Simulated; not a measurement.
# YbCu2Te4 polymorphs, one row open

Theory: DFT PBE, scalar-relativistic, plane waves, PAW. All cells share a 420 eV cutoff and Γ-centred k meshes spaced about 0.3 Å⁻¹ or finer (0.25 for metals, 2π included). No spin polarisation.

All energies are static (0 K, no zero-point motion). Rows are sorted by volume; energies count from the lowest form computed. Coordination counts Te atoms around Cu and Yb (those within 1.25 times the shortest such distance or 1.15 times the sum of covalent radii; a plus sign parts nearer from farther groups). The table shows 5 of 6 forms computed.

| row | form | source | atoms | coordination | V (Å³/atom) | gap on mesh (eV) | ΔE (meV/atom) |
| --- | --- | --- | --- | --- | --- | --- | --- |
| 1 | I-42m | invented | 7 | Yb 8, Cu 4 | 24.7 | 0 | 55 |
| 2 | P-3m1 | invented | 7 | Yb 6, Cu 2+3 | 28.7 | 0 | 112 |
| 3 | I-42m | invented | 7 | Yb 4, Cu 4 | 30.4 | 0 | ? |
| 4 | Cmmm | invented | 7 | Yb 8, Cu 4 | 30.9 | 0 | 0 |
| 5 | Amm2 | invented | 7 | Yb 8, Cu 4 | 32.1 | 0 | 22 |

The cell of row 3:

```
CELL_PARAMETERS angstrom
-2.93958 2.93958 6.15048
2.93958 -2.93958 6.15048
2.93958 2.93958 -6.15048
ATOMIC_POSITIONS crystal
Yb 0.50000 0.50000 0.00000
Cu 0.75000 0.25000 0.50000
Cu 0.25000 0.75000 0.50000
Te 0.04890 0.04890 0.37295
Te 0.32405 0.95110 0.00000
Te 0.67595 0.67595 0.62705
Te 0.95110 0.32405 0.00000
```

Q: How far above the lowest form does the open row lie?

A: 95 meV/atom, which puts it above row 1 and below row 2. Counting Te atoms around Cu and Yb, row 3 has Yb 4, Cu 4 and the lowest form (row 4) has Yb 8, Cu 4.

An observed structure of this formula, if there is one, may be missing.

For metals, differences of a few meV/atom aren't resolved. Spin–orbit coupling, which can matter for Te, is left out. In such compounds of Cu and Yb a zero gap at this level may well be an artefact, since no Hubbard U is applied. Cells relaxed within their symmetry can be saddle points. Some candidate types were left out of the draw beforehand, so a known form may be missing.

Time and hardware: 13 of the runs behind this (2 unconverged or failed) lasted 56 s to 4.9 min of wall time each (median 2 min), on 1 to 3 threads of AMD EPYC 9R45 (Zen 5). Among them: PBE cell relaxation (10 runs, 7 atoms), 56 s to 2.9 min each on one thread; PBE phonon run, 4.9 min on 3 threads. Launch command of the longest: `dft run input.yaml --threads 3 --pin off --max-ram 7680MiB --backend cpu --events-out ev --progress --plain --runs-dir out`. Each time covers all that its run computed. The hosts were shared with other jobs. The program was a development build.
